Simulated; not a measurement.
From formation energies to a reaction energy: Ga4Sb3As

Level of theory: DFT PBE, scalar-relativistic, plane waves, PAW. All cells share a 420 eV cutoff and Γ-centred k meshes spaced at most about 0.3 Å⁻¹ (about 0.25 or finer for metals, 2π included). No spin polarisation.

The zero of energy is the elements' standard structures at the same level; no fitted shifts are applied.

All energies are static (0 K, no zero-point motion). The k mesh leaves some 4 meV/atom of noise in the energy of each metallic cell. Spin–orbit coupling, which can matter for Sb, is left out. The reference form of As is held partly by dispersion forces, which this level lacks.

A trial structure of Ga4Sb3As (reached from: Sb and As ordered on zinc blende sites; relaxed: space group P-43m (No. 215), a = 6.099 Å) has a formation energy of -0.191 eV/atom. At its composition the lowest mixture among the elements and 5 reference phases computed alike (others may be missing) consists of these:

```tsv
phase	source	ΔE_f (eV/atom)
GaAs (F-43m)	COD	-0.352
GaSb (F-43m)	Materials Project	-0.166
```

Problem. Write the balanced decomposition and find its energy per atom, per formula unit and per mole of formula units.

Solution. Balancing Ga, Sb and As gives Ga4Sb3As → GaAs + 3 GaSb. The left side holds 8 atoms, and the products take 2/8 (GaAs) and 6/8 (GaSb) of them. The mixture therefore lies at 2/8 × (-0.352) + 6/8 × (-0.166) = -0.213 eV/atom. The reaction energy is -0.213 − (-0.191) = -0.022 eV/atom. Times 8 atoms that is -0.176 eV per Ga4Sb3As, and times 96.485 it is -17 kJ per mole of Ga4Sb3As. Decomposition is downhill, so the trial structure is unstable against this mixture. A margin this small is within the errors of the functional.
